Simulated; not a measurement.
These are results of DFT PBE, scalar-relativistic, plane waves, PAW, and for the lanthanide a 4f-in-core norm-conserving potential, in the program, not measurements. Settings: cutoff 660 eV, Γ-centred meshes spaced at most about 0.3 Å⁻¹, and about 0.25 Å⁻¹ or finer for metals (2π included), Gaussian smearing. No spin polarisation.

All energies are static (0 K, no zero-point motion).

**Question.** Order these relaxed structures of Pr₄Sb by energy, lowest first, with the energy over the lowest of them.
A. Space group Im-3m (No. 229), cubic, a = 7.323 Å. Pr is surrounded by 2 Sb at 3.17 Å and 6 Pr at 3.66 Å; around Sb lie 8 Pr at 3.17 Å.
B. Space group Cmmm (No. 65), orthorhombic, a = 5.770 Å, b = 14.219 Å, c = 4.354 Å. Around Pr on its first site lie 2 Sb at 3.37 Å, 7 Pr at 3.49–3.69 Å and 2 Pr at 4.35 Å; Pr on its second site has 2 Sb at 3.22 Å, 8 Pr at 3.67–3.72 Å and 2 Pr at 4.35 Å; Sb is surrounded by 8 Pr at 3.22–3.37 Å.
C. Space group P4/mmm (No. 123), tetragonal, a = 6.974 Å, c = 3.960 Å. Pr is surrounded by 2 Sb at 3.19 Å, 4 Pr at 3.45–3.53 Å and 2 Pr at 3.96 Å; Sb has 8 Pr at 3.19 Å and 2 Sb at 3.96 Å.
D. Space group I4/mmm (No. 139), tetragonal, a = 6.200 Å, c = 10.042 Å. Pr on a site of symmetry 4mm has 1 Sb at 3.07 Å, 4 Pr at 3.66 Å, 1 Pr at 3.90 Å and 8 Pr at 4.36–4.52 Å; around Pr on a site of symmetry mmm lie 2 Sb at 3.10 Å, 4 Pr at 3.66 Å and 8 Pr at 4.36–4.38 Å; Sb is surrounded by 6 Pr at 3.07–3.10 Å.

**Answer.** B (0 meV/atom), D (213 meV/atom), C (295 meV/atom), A (310 meV/atom). Counting Pr atoms around Sb (those within 1.25 times the shortest such distance or 1.15 times the sum of covalent radii, 1.27 where that leaves under three): B has Sb 8; D has Sb 6; C has Sb 8; A has Sb 8. Origin: A, C and D, invented; B, invented, then shaken at random and relaxed again.

For metals, differences of a few meV/atom aren't resolved. Spin–orbit coupling, which can matter for Sb, is left out. Cells relaxed within their symmetry can be saddle points. Some structure types and database cells were kept out of the candidates from the start, so a known form may be missing.

The lanthanide is trivalent by construction, without f bands, f moments or other valences.
